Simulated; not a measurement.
Be started on an Al site next to Al started in the widest void in wurtzite AlN, 97 atoms, charge 0

All numbers come from an electronic-structure code (PAW, plane waves, no spin–orbit coupling) at the single k point (¼, ¼, ¼) without its symmetry partners. The atoms were relaxed with PBEsol in a fixed cell; other functionals are single points on those atoms unless said otherwise. The valence top and gap of the host come from its small cell on a dense mesh, with the band extrema sought between the mesh points, lined up by the mean potential, PBEsol gap 4.09 eV, HSE06 gap 5.54 eV.

Cell: a = 9.341 Å, b = 10.787 Å, c = 9.967 Å, α = 90.00°, β = 90.00°, γ = 90.00°.

Nearest atoms after relaxation, from the placed atom (for vacancies from the middle of the vacant sites): N at 1.59 Å, N at 1.63 Å, N at 1.76 Å, Al at 2.13 Å, Al at 2.40 Å, Al at 2.41 Å, Al at 2.61 Å, N at 2.70 Å.

Chemical potentials μ are those of reference phases of the elements at zero temperature by the same functional (the usual solids, diamond for C, grey Sn, and the molecules H2, N2, O2, F2, Cl2, Br2 and S8).

```csv
functional,E(defect) − E(host) − Σ nμ + q·E_VBM (eV),monopole (eV),alignment (eV),formation energy at E_F = VBM (eV),moment (μB),"wall time, shared host"
PBEsol,6.63,0.00,0.00,6.63,0 (no spin),2.4 min on NVIDIA H100 (relaxation)
```

Task: Estimate the formation energy and moment that HSE06 gives on these atoms.

Result: 7.10 eV at E_F = VBM, moment 0 (no spin).

HSE06 one-electron levels near the gap (the ten most localised at most), from the host's valence top:

```
level (eV)  spin  filling  atoms sharing it  element of the atom with most weight
     -0.25  both     2.00              29.1                                     N
     -0.21  both     2.00              40.0                                spread
     -0.19  both     2.00              33.5                                spread
      0.04  both     2.00              16.9                                     N
      3.16  both     2.00               8.1                                    Al
```

All elements are taken at their own reference at once; growth conditions shift these energies, within the limits that competing phases set.

One k point and a cell of this size can leave errors of several tenths of an eV in such numbers.

The relaxed geometry suggests that Be has not stayed substitutional. Four Al atoms lie within 2.61 Å of it, much closer than second-shell cations would be around an Al site in wurtzite AlN. The added Al has probably reclaimed the lattice site and pushed Be into an interstitial position, which leaves the composition unchanged. The short Be–N contacts of 1.59 and 1.63 Å fit a small, strongly polarising cation drawn towards the anions.

The electron count supports donor rather than acceptor character: with the Al sublattice restored, the two Be valence electrons have no empty N-derived valence states to enter. They occupy the Al-weighted level at 3.16 eV, near mid-gap, where cation orbitals around Be probably hold them in a localised state. Such a filled level could compensate substitutional Be acceptors in p-type material, but it is too deep to suggest a shallow donor. The HSE06 formation energy of 7.10 eV applies to the neutral state only, and does not establish how readily this interstitial forms once ionised.
